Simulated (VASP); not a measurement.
Crystal: BaCu.

```
Ba Cu
1.0
     0.00000    2.98757    2.98757
     2.98757    0.00000    2.98757
     2.98757    2.98757    0.00000
Ba Cu
1 1
Cartesian
  0.0000 0.0000 0.0000
  2.9876 2.9876 2.9876
```

The cell was built by a generator and needn't be a form met in nature.

Base run:

- Program: VASP 6.6.1
- Functional: r2SCAN
- Potentials or basis: VASP PAW PBE potentials, release 64 (Ba_sv, Cu)
- Cutoff: 520 eV
- k mesh: 8 × 8 × 8
- Occupations: fermi-dirac, width 0.05 eV
- Spin: no spin polarisation

Its results: pressure 11.7 GPa.

Task: After a change of settings the same cell gave: pressure 11.2 GPa. Which change was it?
A. functional from r2SCAN to AM05; further incar settings from ALGO = Normal; EDIFF = 1e-07 to ALGO = Fast; EDIFF = 1e-07
B. functional from r2SCAN to RPBE; further incar settings from ALGO = Normal; EDIFF = 1e-07 to ALGO = Fast; EDIFF = 1e-07
C. functional from r2SCAN to SCAN
D. functional from r2SCAN to revPBE; further incar settings from ALGO = Normal; EDIFF = 1e-07 to ALGO = Fast; EDIFF = 1e-07

Result: C.

Caveats: the PAW data sets were made with another functional, which shifts forces and pressure a little.

Runs at the PBE level aren't shown here.

Cost: 9 timed runs behind this (inputs of 2 atoms) took 75 s to 3.6 min of wall time each (median 98 s), on one MPI rank of Intel Xeon Platinum 8488C (Sapphire Rapids). Among them: revPBE band structure, 75 s; SCAN band structure, 3.5 min. The times give a sense of scale, and aren't a controlled comparison. The hosts were shared with other jobs, which can slow a run.
